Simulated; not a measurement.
**Field gradients at the nuclei in Th₃Sb₄**

The cell is a structure deposited in the COD, its atoms then relaxed with PBE in this cell.

```cif
data_Th3Sb4
_symmetry_space_group_name_H-M 'I-43d'
_symmetry_Int_Tables_number 220
_cell_length_a 9.3720
_cell_length_b 9.3720
_cell_length_c 9.3720
_cell_angle_alpha 90.000
_cell_angle_beta 90.000
_cell_angle_gamma 90.000
loop_
_atom_site_label
_atom_site_type_symbol
_atom_site_symmetry_multiplicity
_atom_site_Wyckoff_symbol
_atom_site_fract_x
_atom_site_fract_y
_atom_site_fract_z
Th Th 12 a 0.3750 0.0000 0.2500
Sb Sb 16 c 0.0799 0.0799 0.0799
```

One atom of each set is listed; the run and its k-mesh use a cell of 14 atoms with edges of 8.12, 8.12, 8.12 Å.

Method: Kohn–Sham DFT, r2SCAN, plane waves and PAW, scalar-relativistic, 500 eV cutoff, Γ-centred 5×5×5 k-points, Fermi–Dirac smearing 0.05 eV.

V_zz is the principal component of the electric field gradient with the largest magnitude, η = (V_xx − V_yy)/V_zz and C_Q = eQV_zz/h.

¹²³Sb: I = 7/2, Q = -692.0 mb. Quadrupole moments are those of Pyykkö's year-2017 table.

| site | atoms | first shell | V_zz (10²¹ V/m²) | η | C_Q (MHz) |
| --- | --- | --- | --- | --- | --- |
| Th | 6 | 8 Sb at 3.21–3.28 Å | 1.13 | 0.00 | – |
| Sb | 8 | 6 Th at 3.21–3.28 Å, 3 Sb at 3.52 Å | -3.27 | 0.00 | 54.8 |

An axis of threefold or higher order runs through Th and Sb, so V_zz lies along it and η is zero.

Th has no stable isotope with a ground-state quadrupole moment in the table, so no C_Q is given.

Spin–orbit coupling is left out, which shifts gradients on Th by tens of per cent. With a gap of 0.22 eV under a smearing of 0.05 eV the band edges are partly filled, so small gradients can hang on the smearing and the k-mesh. With these PAW files V_zz is typically within 2 to 3 % of all-electron values, but misses above 10 % occur on Sb.

The run took 2.5 min of wall time (2.5 min of CPU time) and 1.6 GiB at its peak, on 1 thread of Arm Neoverse V2 (aarch64; 8 cores open to the job, memory cap 3.0 GiB, no GPU), a shared host with a load of 0.4 a core.
